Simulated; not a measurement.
Method: DFT PBE+D3(BJ), scalar-relativistic, plane waves, PAW. All cells share a 420 eV cutoff and Γ-centred k meshes spaced at most about 0.3 Å⁻¹ (2π included). No spin polarisation in the final relaxations.

All energies are static (0 K, no zero-point motion). All come from trial cells, and lower structures may exist.

**Question.** Order these relaxed structures of SiO2 by energy, lowest first, with the energy over the lowest of them.
A. Space group P-6m2 (No. 187), hexagonal, a = 3.130 Å, c = 3.283 Å. Si is surrounded by 2 O at 1.64 Å and 3 O at 1.81 Å; O on its first site is surrounded by 3 Si at 1.81 Å; O on its second site has 2 Si at 1.64 Å.
B. Space group P-3m1 (No. 164), trigonal, a = 2.687 Å, c = 4.603 Å. Around Si lie 6 O at 1.80 Å; around O lie 3 Si at 1.80 Å.

**Answer.** B (0 meV/atom), A (314 meV/atom). Forms: B cadmium iodide type, P-3m1; A P-6m2. Counting O atoms around Si (those within 1.25 times the shortest such distance or 1.15 times the sum of covalent radii; a plus sign parts nearer from farther groups): B has Si 6; A has Si 2+3.

Cells relaxed within their symmetry can be saddle points. The part of the Crystallography Open Database at hand lists SiO2 in space groups No. 1, 3, 5, 6, 7 and others; no cell shown has one of them. Some structure types and database cells were kept out of the candidates from the start, so a known form may be missing.

Cost: of two of the runs behind this (PBE+D3(BJ) cell relaxation; inputs of 3 atoms), the shorter took 8.1 s of wall time and the longer 8.4 s, on one thread of Intel Xeon Platinum 8488C (Sapphire Rapids). Launch command: `dft run input.yaml --threads 1 --pin off --max-ram 2560MiB --backend cpu --events-out ev --progress --plain --runs-dir out`. The hosts were shared, so the times are rough. The program was a development build.
